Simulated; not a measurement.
**YN in the zincblende structure**

Level of theory: DFT, r²SCAN, scalar-relativistic, no spin polarisation; plane waves to 500 eV with PAW datasets, 8×8×8 k-mesh, Gaussian smearing of 0.05 eV. The datasets are the program's generated set soft_2.

```
Y N
1.0
     0.00000    2.63369    2.63369
     2.63369    0.00000    2.63369
     2.63369    2.63369    0.00000
Y N
1 1
Direct
  0.00000 0.00000 0.00000
  0.25000 0.25000 0.25000
```

The start was a prototype's sites filled with these elements. The Crystallography Open Database lists the compound in space group Fm-3m (rock salt), so this is a trial structure.

Elastic constants come from the stress of slightly strained cells with relaxed atoms, in GPa, Voigt order xx, yy, zz, yz, xz, xy in the Cartesian frame of the vectors above.

```
139.7 107.8 107.8   0.0   0.0   0.0
107.8 139.7 107.8   0.0   0.0   0.0
107.8 107.8 139.7   0.0   0.0   0.0
  0.0   0.0   0.0  55.8   0.0   0.0
  0.0   0.0   0.0   0.0  55.8   0.0
  0.0   0.0   0.0   0.0   0.0  55.8
```

Task: Work out the Voigt, Reuss and Hill moduli.

Result: Voigt: K = (C11 + C22 + C33 + 2(C12 + C13 + C23))/9 = 118 GPa, G = (C11 + C22 + C33 − C12 − C13 − C23 + 3(C44 + C55 + C66))/15 = 40 GPa. Reuss, from the compliances S = C⁻¹: K = 118 GPa, G = 28 GPa. Hill means: K = 118 GPa, G = 34 GPa.

Task: And Young's modulus, Poisson's ratio, Pugh's ratio and the anisotropy?

Result: E = 9KG/(3K + G) = 93 GPa, ν = (3K − 2G)/(6K + 2G) = 0.37, K/G = 3.50 (over the 1.75 that Pugh's rule, made for metals, takes as the line between brittle and ductile), universal anisotropy index 5G_V/G_R + K_V/K_R − 6 = 2.1. The eigenvalues of C are 32, 32, 56, 56, 56, 355 GPa, all positive.

Task: What sound velocities and Debye temperature follow for a polycrystal?

Result: With a density of 4.677 g/cm³ (mean mass 51.5 u, 18.27 Å³/atom), K = 118.4 and G = 33.9 GPa from the unrounded constants, v_l = √((K + 4G/3)/ρ) = 5910 m/s and v_t = √(G/ρ) = 2690 m/s. The mean [(1/v_l³ + 2/v_t³)/3]^(−1/3) is 3030 m/s, and θ_D = (ħ/k_B)(6π²/V)^(1/3) v_m ≈ 340 K, with V the volume an atom. This is the low-temperature, elastic estimate.

For a cubic crystal three numbers say it all: C11 = 139.7, C12 = 107.8, C44 = 55.8 GPa. K = (C11 + 2C12)/3 = 118.4 GPa. The two shear moduli are C44 and C′ = (C11 − C12)/2 = 16.0 GPa, so Zener's ratio C44/C′ is 3.49: the crystal is stiffest along ⟨111⟩ and softest along ⟨100⟩. The Cauchy pressure C12 − C44 is 52 GPa; pair forces would make it zero if every atom sat on a centre of inversion, which isn't so here, so internal relaxation also enters.

The equation of state, an independent route, gives B0 = 118 GPa, against 118 GPa here.

Cost: 17 s on 2 threads of Intel(R) Xeon(R) 6975P-C (Granite Rapids), on a shared host, peak memory 0.57 GiB.

